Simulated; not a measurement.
**BaGe3 (AuCu3 type): other levels of theory at one geometry**

The task here is to estimate one member of a computed series from the others.

Program: an electronic-structure code. Level of theory: DFT at several levels, plane waves, PAW. These are calculated values, not measurements.

1 further run of the same task is left out (it didn't finish).

### Starting point

The structure is cubic, space group Pm-3m (No. 221). Conventional cell: a = 4.635 Å, b = 4.635 Å, c = 4.635 Å, α = 90.00°, β = 90.00°, γ = 90.00°. Ba (site symmetry m-3m) has 12 Ge at 3.28 Å as nearest neighbours. Ge (site symmetry 4/mmm) has 4 Ba at 3.28 Å and 8 Ge at 3.28 Å as nearest neighbours.

Structure file:

```cif
data_structure
_symmetry_space_group_name_H-M 'Pm-3m'
_symmetry_Int_Tables_number 221
_cell_length_a 4.6345
_cell_length_b 4.6345
_cell_length_c 4.6345
_cell_angle_alpha 90.000
_cell_angle_beta 90.000
_cell_angle_gamma 90.000
_cell_volume 99.54
loop_
_atom_site_label
_atom_site_type_symbol
_atom_site_symmetry_multiplicity
_atom_site_Wyckoff_symbol
_atom_site_fract_x
_atom_site_fract_y
_atom_site_fract_z
_atom_site_occupancy
Ba1 Ba 1 a 0.00000 0.00000 0.00000 1
Ge1 Ge 3 c 0.00000 0.50000 0.50000 1
```

An earlier run at PBE left this cell at 24.886 Å³/atom and 0.00 GPa (8×8×8 mesh), no gap.

Levels to run: PBE+SOC; r²SCAN; PBEsol; LDA. Hardware: 2 threads of Arm Neoverse V2, shared host.

The first run:

Contents of input.yaml:

```yaml
crystal:
  lattice:
    - [4.634536836, 0.0, 0.0]
    - [0.0, 4.634536836, 0.0]
    - [0.0, 0.0, 4.634536836]
  atoms:
    - { symbol: Ba, position: [0.0, 0.0, 0.0] }
    - { symbol: Ge, position: [0.0, 0.5, 0.5] }
    - { symbol: Ge, position: [0.5, 0.5, 0.0] }
    - { symbol: Ge, position: [0.5, 0.0, 0.5] }
basis:
  ecutwfc: 420
  ecutrho_ratio: 4
kpoints:
  mp_grid: { grid: [8, 8, 8] }
hamiltonian:
  xc: pbe
scf:
  occupations: { method: gaussian, width: 0.05 }
output:
  forces: true
  stress: true
  eigenvalues: true
  populations: true
  dos: { projected: true, de: 0.02 }
  write_density: true
  write_potential: true
  elf: true
  volumetric_format: npy
magnetization:
  noncollinear: true
  spin_orbit: true
```

The run is started by

```console
$ dft run input.yaml --threads 2 --pin off --max-ram 2662MiB --backend cpu --events-out ev --progress --plain --runs-dir out
```

Among the steps run: PBE+SOC; r²SCAN; PBEsol; LDA.

One table of the session follows, with a row left open; its other results are not shown here.

```
  level  pressure (GPa)
    PBE             0.0
    LDA            -4.2
 PBEsol            -2.9
PBE+SOC             0.0
 r²SCAN               ?
```

Estimate the missing values for r²SCAN.

As computed: pressure (GPa): -0.3. In the column «pressure (GPa)» it lies between PBEsol (-2.9) and PBE (0.0).

The pressure runs from -4.2 GPa (LDA) to 0.0 GPa (PBE); a negative pressure means that level wants a smaller cell, a positive one a larger cell. Total energies of different levels have different zeros and can't be compared.

Wall times with 4 atoms in the input: LDA single point, 3.4 s; PBEsol single point, 3.5 s; r2SCAN single point, 9.2 s; PBE single point, 16 s; PBE single point with spin-orbit coupling, 31 s. They ran on 2 threads of Arm Neoverse V2. This isn't a like-for-like benchmark. The machines were shared with other jobs. The program was a development build.
